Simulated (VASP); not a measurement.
Write the native input for VASP 6.6.1 that does the following.

- Task: single point
- Functional: PBE
- Dispersion: D3(BJ)
- Potentials or basis: VASP PAW PBE potentials, release 64 (Si, H)
- Cutoff: 520 eV
- k mesh: 1 × 1 × 1
- Occupations: gaussian, width 0.05 eV
- Spin: no spin polarisation
- Further INCAR settings: LREAL = Auto; ALGO = Normal; EDIFF = 1e-06; NBANDS = 144; ISYM = 0

The structure of Si8H3 lies in POSCAR:

```
Si8H3                                   
1.0
    7.6805938572      7.6805938572      0.0000000000
   -7.6805938572      7.6805938572      0.0000000000
    0.0000000000      0.0000000000     23.4276500000
  Si              H             
    48    18
Selective dynamics
Direct
     0.6957454644335953    0.3011972533687277    0.4071510132685963   T   T   T
     0.8172303386439898    0.6808471335657131    0.4101230707174423   T   T   T
     0.0597216293235246    0.9443763491217892    0.4085593389241922   T   T   T
     0.3052942980850092    0.1946183538388504    0.4306536683411058   T   T   T
     0.9651579453714084    0.5378431891600780    0.4398309471551599   T   T   T
     0.2110633575812875    0.7900977017435008    0.4251969627671273   T   T   T
     0.4602629584842697    0.0337570154429253    0.4445420778786375   T   T   T
     0.5487799161169836    0.4482876679805544    0.4231499507155589   T   T   T
     0.8789188800850418    0.3899568103861867    0.3767229648474977   T   T   T
     0.8765707966940133    0.8722350872305820    0.3739006940977543   T   T   T
     0.1366008597032980    0.1273640632444147    0.3748998254903493   T   T   T
     0.3777602665507794    0.3655239549772182    0.3773791118891205   T   T   T
     0.1136582392787733    0.6261823122175183    0.3774885129266006   T   T   T
     0.3744245797143226    0.8904733794606148    0.3784856836361299   T   T   T
     0.6051094937867298    0.1183379052913638    0.3790914279421086   T   T   T
     0.6251778410210114    0.6184546164083644    0.3756583066743477   T   T   T
     0.0003127480905255    0.2524166495949684    0.3226344743778039   T   T   T
     0.0052588044587562    0.7481260395692718    0.3121828260800945   T   T   T
     0.2518131926285714    0.9976174563796940    0.3132260873895714   T   T   T
     0.4988520358312324    0.2496653500846634    0.3148414420475606   T   T   T
     0.2487474325807456    0.4991440036832573    0.3247005876253847   T   T   T
     0.4974103094422282    0.7543392975257684    0.3239986975305288   T   T   T
     0.7438776492141644    0.0029187806879927    0.3224951249629026   T   T   T
     0.7510359416414458    0.4995553201109434    0.3130680116315395   T   T   T
     0.8731394472005617    0.1265424108508700    0.2643314896119709   T   T   T
     0.8762477568922910    0.6254927236806908    0.2569271412729427   T   T   T
     0.1255744485095741    0.8768466406578036    0.2565024796929015   T   T   T
     0.3752399343528297    0.1247193876244303    0.2572712020278220   T   T   T
     0.1261454711126272    0.3754507466614375    0.2633539828640508   T   T   T
     0.3739405104756871    0.6257734820722330    0.2651733772785669   T   T   T
     0.6243898952304061    0.8739692933660297    0.2632077958859549   T   T   T
     0.6221569387337212    0.3754405801297468    0.2582940365481263   T   T   T
     0.7501425797557191    0.2497649433153730    0.2029270218224534   T   T   T
     0.7484021010247554    0.7517148461760050    0.2023350191707168   T   T   T
     0.9966746924524930    0.0033313309084957    0.2027719423676999   T   T   T
     0.2486770482021788    0.2515840269058246    0.2024341338412260   T   T   T
     0.0026183246106272    0.4981179061409417    0.2021887730133864   T   T   T
     0.2519744705614741    0.7481089178116531    0.2026323787628650   T   T   T
     0.5014750555745271    0.9976993966768058    0.2021758942387437   T   T   T
     0.4967854075358877    0.5029692574236341    0.2031430597874674   T   T   T
     0.8750000000000000    0.3750000000000000    0.1455075519999980   F   F   F
     0.8750000000000000    0.8750000000000000    0.1455075519999980   F   F   F
     0.1250000000000000    0.1250000000000000    0.1455075519999980   F   F   F
     0.3750000000000000    0.3750000000000000    0.1455075519999980   F   F   F
     0.1250000000000000    0.6250000000000000    0.1455075519999980   F   F   F
     0.3750000000000000    0.8750000000000000    0.1455075519999980   F   F   F
     0.6250000000000000    0.1250000000000000    0.1455075519999980   F   F   F
     0.6250000000000000    0.6250000000000000    0.1455075519999980   F   F   F
     0.9516281893000027    0.2983718106999973    0.1067115139999970   F   F   F
     0.7983718106999973    0.4516281893000027    0.1067115139999970   F   F   F
     0.9516281893000027    0.7983718106999973    0.1067115139999970   F   F   F
     0.7983718106999973    0.9516281893000027    0.1067115139999970   F   F   F
     0.2016281893000027    0.0483718106999973    0.1067115139999970   F   F   F
     0.0483718106999973    0.2016281893000027    0.1067115139999970   F   F   F
     0.4516281893000027    0.2983718106999973    0.1067115139999970   F   F   F
     0.2983718106999973    0.4516281893000027    0.1067115139999970   F   F   F
     0.2016281893000027    0.5483718106999973    0.1067115139999970   F   F   F
     0.0483718106999973    0.7016281893000027    0.1067115139999970   F   F   F
     0.4516281893000027    0.7983718106999973    0.1067115139999970   F   F   F
     0.2983718106999973    0.9516281893000027    0.1067115139999970   F   F   F
     0.7016281893000027    0.0483718106999973    0.1067115139999970   F   F   F
     0.5483718106999973    0.2016281893000027    0.1067115139999970   F   F   F
     0.7016281893000027    0.5483718106999973    0.1067115139999970   F   F   F
     0.5483718106999973    0.7016281893000027    0.1067115139999970   F   F   F
     0.2283937346846074    0.7710820447136753    0.4880638931785867   T   T   T
     0.2551535061245290    0.2369264612976949    0.4872518177488566   T   T   T
```

The cell was built by a generator and needn't be a form met in nature.

The input as run:

INCAR

```
SYSTEM = Si8H3
PREC     = Accurate       ! precision mode
ENCUT    = 520            ! plane-wave cutoff, eV
EDIFF    = 1E-6           ! SCF threshold, eV
ISMEAR   = 0              ! smearing method
SIGMA    = 0.05           ! smearing width, eV
LREAL    = Auto         
LASPH    = .TRUE.         ! aspherical terms in the spheres
NELM     = 60             ! most SCF steps
ALGO     = Normal         ! electronic algorithm
ISIF     = 2              ! what is computed and relaxed
LWAVE    = .FALSE.        ! write WAVECAR
LCHARG   = .FALSE.        ! write CHGCAR
GGA      = PE             ! functional
IVDW     = 12             ! dispersion correction
NBANDS   = 144            ! bands
ISYM     = 0            
NCORE    = 4
```

KPOINTS

```
regular mesh
0
G
  1 1 1
  0 0 0
```

Potentials or basis: VASP PAW PBE potentials, release 64 (Si, H).

Launch:

```bash
$ cat potpaw_PBE.64/Si/POTCAR potpaw_PBE.64/H/POTCAR > POTCAR
$ mpirun -np 8 vasp_gam > vasp.out
```

It gave:

```yaml
Largest_force: 0.336 eV/Å
Band_gap_on_the_k_mesh: 0.49 eV, direct
Dispersion_energy_per_atom: -0.191 eV
```

It took 2.7 min on 8 MPI ranks on Intel(R) Xeon(R) 6975P-C (Granite Rapids) (shared host), peak memory 0.41 GiB a rank.
